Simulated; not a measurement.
## Mg started in the widest void in rocksalt SrO, 65 atoms, charge +1

These are results of DFT, PBEsol, PAW, plane waves, not measurements.

Command:

```sh
dft run in.yaml --threads 8 --pin off --max-ram 118750MiB --runs-dir r --events-out ev --progress --plain --backend cuda --devices 0, --max-vram 170GiB
```

The input less its lattice and atoms (starting moments on atoms near the defect: 1 μB in all):

```yaml
crystal:
  symmetry: { detect: false }
kpoints:
  mp_grid: { grid: [1, 1, 1], shift: [0.25, 0.25, 0.25] }
hamiltonian:
  xc: pbesol
total_charge: 1
magnetization:
  spin_polarized: true
scf:
  occupations: { method: fermi_dirac, width: 0.01 }
relax:
  f_tol: 0.03
  max_steps: 80
  escape_saddle: false
  adjacent_minimum: "off"
output:
  forces: true
  eigenvalues: true
  populations: true
  charged_corrections: { epsilon: 14.5 }
```

Start:

```xyz
65
Lattice="10.2455 0.0000 0.0000 0.0000 10.2455 0.0000 0.0000 0.0000 10.2455" Properties=species:S:1:pos:R:3 pbc="T T T"
O     2.5612   10.2308   10.2363
O     2.5456    0.0220    5.1099
O     2.5674    5.1431    0.0146
O     2.5227    5.1265    5.1115
O     7.7010   10.2420   10.2438
O     7.6652   10.2171    5.0995
O     7.7128    5.1592    0.0183
O     7.7012    5.0979    5.1203
O     0.0198    2.5338   10.2358
O    10.2353    2.5798    5.1394
O     0.0111    7.6558    0.0178
O    10.2433    7.6939    5.1077
O     5.1020    2.5828    0.0324
O     5.1230    2.5970    5.1437
O     5.1353    7.6890    0.0125
O     5.1368    7.6409    5.1205
O    10.2357    0.0228    2.5219
O     0.0021   10.2357    7.6531
O    10.2447    5.1327    2.5299
O    10.2347    5.1221    7.7099
O     5.1003   10.2202    2.5909
O     5.1442    0.0296    7.6789
O     5.1119    5.1278    2.5542
O     5.0907    5.1412    7.6862
O     2.5718    2.5284    2.5123
O     2.5857    2.5962    7.6802
O     2.5500    7.6989    2.5180
O     2.5727    7.6764    7.6819
O     7.6847    2.5429    2.5671
O     7.7176    2.5329    7.6551
O     7.6802    7.6820    2.5785
O     7.6705    7.6864    7.6775
Sr    0.0191    0.0057    0.0110
Sr    0.0338    0.0053    5.0965
Sr   10.2009    5.1282    0.0157
Sr    0.0162    5.1285    5.1182
Sr    5.0784   10.1912    0.0388
Sr    5.0846   10.2382    5.1409
Sr    5.1272    5.1130    0.0639
Sr    5.1114    5.1101    5.1022
Sr    2.5719    2.5491    0.0027
Sr    2.5797    2.5025    5.0958
Sr    2.5763    7.7068   10.1988
Sr    2.5595    7.6924    5.1287
Sr    7.7039    2.5905    0.0152
Sr    7.7001    2.5530    5.1340
Sr    7.6711    7.6899   10.2450
Sr    7.6987    7.6707    5.1244
Sr    2.5941    0.0189    2.5497
Sr    2.5467    0.0132    7.7088
Sr    2.5837    5.0796    2.5439
Sr    2.5618    5.0896    7.7132
Sr    7.7146   10.2258    2.5847
Sr    7.6793   10.2157    7.6877
Sr    7.6591    5.1268    2.5627
Sr    7.6718    5.1276    7.6717
Sr    0.0400    2.5536    2.5446
Sr   10.2416    2.5948    7.6798
Sr    0.0065    7.6891    2.5845
Sr   10.2333    7.6826    7.7034
Sr    5.1623    2.5603    2.5608
Sr    5.0823    2.5375    7.7010
Sr    5.1281    7.6508    2.5817
Sr    5.1319    7.6694    7.7060
Mg    3.8308    3.8704    3.8633
```

Steps:

| step | energy less the first (eV) | largest force component (eV/Å) |
| --- | --- | --- |
| start | 0.000 | 4.468 |
| 1 | -4.391 | 2.017 |
| 2 | -6.569 | 0.390 |
| 3 | -6.691 | 0.199 |
| 4 | -6.761 | 0.017 |
| 5 | -6.761 | 0.017 |

A structure on the way, about -6.57 eV from the start:

```
O Sr Mg
1.0
    10.24549    0.00000    0.00000
     0.00000   10.24549    0.00000
     0.00000    0.00000   10.24549
O Sr Mg
32 32 1
Direct
  0.25106 0.00146 0.00118
  0.24808 0.99912 0.50053
  0.24964 0.50184 0.99910
  0.26085 0.48783 0.48638
  0.75025 0.00022 0.00041
  0.74708 0.00054 0.49828
  0.74875 0.50027 0.00304
  0.75181 0.49995 0.50142
  0.00290 0.24937 0.00170
  0.99871 0.24930 0.50145
  0.00100 0.74844 0.00072
  0.00229 0.74828 0.49863
  0.50084 0.24993 0.00017
  0.48652 0.26406 0.48786
  0.50015 0.74834 0.00279
  0.50142 0.74916 0.50145
  0.00177 0.00302 0.24893
  0.00120 0.99963 0.74789
  0.99866 0.50132 0.24742
  0.00127 0.49950 0.74894
  0.49983 0.99718 0.25009
  0.49987 0.00322 0.74797
  0.48661 0.48710 0.26280
  0.50016 0.50221 0.75186
  0.26344 0.26197 0.26136
  0.25033 0.24990 0.75099
  0.24854 0.75175 0.24714
  0.25098 0.74798 0.74745
  0.75206 0.24813 0.24877
  0.74958 0.24963 0.74720
  0.74794 0.74744 0.25154
  0.74898 0.74917 0.74943
  0.00023 0.00019 0.00035
  0.99727 0.99601 0.49967
  0.99468 0.50087 0.99691
  0.00217 0.49928 0.49947
  0.49952 0.99461 0.99774
  0.49930 0.99967 0.50062
  0.50010 0.49932 0.00344
  0.51986 0.51888 0.52039
  0.25099 0.24978 0.00164
  0.23053 0.22774 0.51919
  0.25014 0.75359 0.99545
  0.24999 0.74866 0.50015
  0.75441 0.24976 0.99685
  0.74983 0.24974 0.50033
  0.74977 0.75012 0.00046
  0.75418 0.75315 0.50037
  0.25164 0.00087 0.24937
  0.24915 0.99648 0.75463
  0.23013 0.51910 0.22791
  0.25042 0.49838 0.75010
  0.75464 0.99546 0.25096
  0.75001 0.99905 0.75044
  0.74894 0.49977 0.25106
  0.75317 0.50016 0.75348
  0.00235 0.24980 0.24953
  0.99639 0.25103 0.75329
  0.99770 0.75350 0.25008
  0.99944 0.74976 0.75053
  0.52175 0.22928 0.23088
  0.49862 0.24927 0.74996
  0.49946 0.74757 0.25176
  0.50023 0.75274 0.75444
  0.37365 0.37712 0.37624
```

End:

```
O Sr Mg
1.0
    10.24549    0.00000    0.00000
     0.00000   10.24549    0.00000
     0.00000    0.00000   10.24549
O Sr Mg
32 32 1
Direct
  0.25118 0.00180 0.00210
  0.24813 0.99391 0.50202
  0.24814 0.50171 0.99449
  0.26386 0.48618 0.48673
  0.75032 0.99952 0.99995
  0.74815 0.00181 0.49925
  0.74803 0.49885 0.00203
  0.75613 0.50162 0.50186
  0.00200 0.25072 0.00215
  0.99431 0.24766 0.50216
  0.00001 0.74972 0.00004
  0.00222 0.74762 0.49931
  0.50212 0.24779 0.99423
  0.48653 0.26355 0.48659
  0.49930 0.74768 0.00209
  0.50209 0.75576 0.50191
  0.00195 0.00155 0.25111
  0.99999 0.99963 0.75033
  0.99438 0.50166 0.24816
  0.00217 0.49882 0.74804
  0.50201 0.99408 0.24806
  0.49937 0.00184 0.74799
  0.48647 0.48617 0.26394
  0.50199 0.50164 0.75596
  0.26368 0.26347 0.26394
  0.24804 0.24782 0.75588
  0.24801 0.75547 0.24808
  0.25104 0.74774 0.74813
  0.75572 0.24775 0.24803
  0.74809 0.25056 0.74804
  0.74797 0.74759 0.25094
  0.75066 0.75018 0.75040
  0.00029 0.99982 0.00026
  0.99526 0.99478 0.50127
  0.99524 0.50071 0.99530
  0.00052 0.49904 0.49946
  0.50123 0.99496 0.99526
  0.49948 0.00010 0.49944
  0.49947 0.49906 0.00033
  0.52385 0.52348 0.52368
  0.25093 0.25047 0.00067
  0.22646 0.22600 0.52373
  0.24908 0.75461 0.99528
  0.25093 0.74934 0.49937
  0.75487 0.24865 0.99518
  0.74968 0.25050 0.49935
  0.75008 0.74965 0.00011
  0.75488 0.75444 0.50129
  0.25082 0.00025 0.25090
  0.24922 0.99494 0.75492
  0.22645 0.52338 0.22653
  0.25091 0.49896 0.74971
  0.75486 0.99485 0.24911
  0.75006 0.99983 0.75003
  0.74958 0.49890 0.25083
  0.75489 0.50081 0.75473
  0.00050 0.25041 0.25096
  0.99532 0.24861 0.75496
  0.99514 0.75451 0.24914
  0.00035 0.74971 0.75008
  0.52363 0.22617 0.22642
  0.49937 0.25053 0.74950
  0.49932 0.74932 0.25079
  0.50135 0.75445 0.75476
  0.37513 0.37486 0.37531
```

The calculation finished and met its thresholds.

Time: 6.3 s of wall time on one NVIDIA GB200 with 8 processor threads, on a host shared with other runs; peak host memory 2 GiB.

Question: How much energy did the relaxation gain, and which atom moved most?

Answer: 6.76 eV in 5 steps, from a start with small random displacements (neighbours that lie too close to an added atom are first pushed off); atom 51 (Sr) moved 0.45 Å, the median atom 0.06 Å (drift of the whole cell removed).

The moment started at 1 μB and ended at 1.0 μB; no other spin state is shown. The program warned that the state may not be the lowest. The one k point has no symmetry partners, which can distort the end along one axis.
